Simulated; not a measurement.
## Relaxing rubidium (simple cubic)

Computed with an electronic-structure code, DFT, r2SCAN, plane waves (500 eV) with PAW, scalar-relativistic. The PAW files were generated under PBE, with cores re-solved for the functional.

k-point mesh 7×7×7, Fermi-Dirac smearing 0.1 eV, no spin polarisation. Cell and atoms relax.

Starting structure:

```yaml
crystal:
  lattice:
    - [4.5480067166, 0.0, 0.0]
    - [0.0, 4.5480067166, 0.0]
    - [0.0, 0.0, 4.5480067166]
  atoms:
    - { symbol: Rb, position: [0.0, 0.0, 0.0] }
hamiltonian:
  xc: r2scan
  pseudopotentials:
    kind: paw
    paw:
      Rb: "pseudopotentials/Rb.paw"
basis:
  ecutwfc: 500
  fft_grid_basis: typed
kpoints:
  mp_grid: { grid: [7, 7, 7], shift: [0, 0, 0] }
magnetization:
  spin_polarized: false
scf:
  occupations: { method: fermi_dirac, width: 0.1 }
relax:
  max_steps: 60
  f_tol: 0.01
  cell: {}
output:
  write_density: true
  write_potential: true
  elf: true
  volumetric_format: npy
```

Problem. What cell does the relaxation end in?

Solution. Pm-3m with a = 4.622 Å; 98.73 Å³ per atom against 94.07 at the start (4.9 %).

Problem. How much energy does the relaxation gain?

Solution. 1.8 meV per atom.

Cost: the r2SCAN relaxation behind this took 24 s (wall time) on one thread of Intel Xeon Platinum 8259CL (Skylake/Cascade Lake). The command was `dft run input.yaml --threads 1 --pin off --max-ram 3584MiB --backend cpu --events-out ev --progress --plain --runs-dir out`. The host was shared with other jobs. The program was a development build.
